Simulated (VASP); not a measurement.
Wanted: the native input for a VASP 6.6.1 run.

```yaml
Task: single point
Functional: PBE
Potentials_or_basis: VASP PAW PBE potentials, release 64 (Ge_d, Si)
Cutoff: 520 eV
k_mesh: 6 × 6 × 4
Occupations: fermi-dirac, width 0.02 eV
Spin: no spin polarisation
Dipole_correction: no
Further_INCAR_settings: ALGO = Normal; EDIFF = 1e-07; NBANDS = 26
```

The structure of SiGe lies in POSCAR:

```
SiGe
1.0
    3.6862437516      0.0000000000      0.0000000000
   -1.8431218758      3.1923807334      0.0000000000
    0.0000000000      0.0000000000      6.1306785876
Ge Si
2 2
Direct
    0.0000000000      0.0000000000      0.0000000000
    0.0000000000      0.0000000000      0.5000000000
    0.3333333333      0.6666666667      0.2500000000
    0.6666666667      0.3333333333      0.7500000000
```

The cell was built by a generator and needn't be a form met in nature.

The input as run:

INCAR

```
SYSTEM = SiGe
  PREC = Accurate
  ENCUT = 520
  EDIFF = 1E-7
  ISMEAR = -1
  SIGMA = 0.02
  LREAL = .False.
  LASPH = .True.
  NELM = 100
  ALGO = Normal
  ISIF = 2
  LWAVE = .False.
  LCHARG = .False.
  GGA = PE
  NBANDS = 26
```

KPOINTS

```
Automatic mesh
0
Gamma
  6 6 4
  0 0 0
```

Potentials or basis: VASP PAW PBE potentials, release 64 (Ge_d, Si).

The run is started by

```console
$ cat potpaw_PBE.64/Ge_d/POTCAR potpaw_PBE.64/Si/POTCAR > POTCAR
$ mpirun -np 1 vasp_std > vasp.out
```

Results of the run:

| Property | Result |
| --- | --- |
| Pressure | 1.6 GPa |
| Band gap on the k mesh | none (metal or under the smearing width) |

It took 29 s on 1 thread of AMD EPYC 7R13 Processor (Zen 3), on a shared host, peak memory 0.16 GiB.
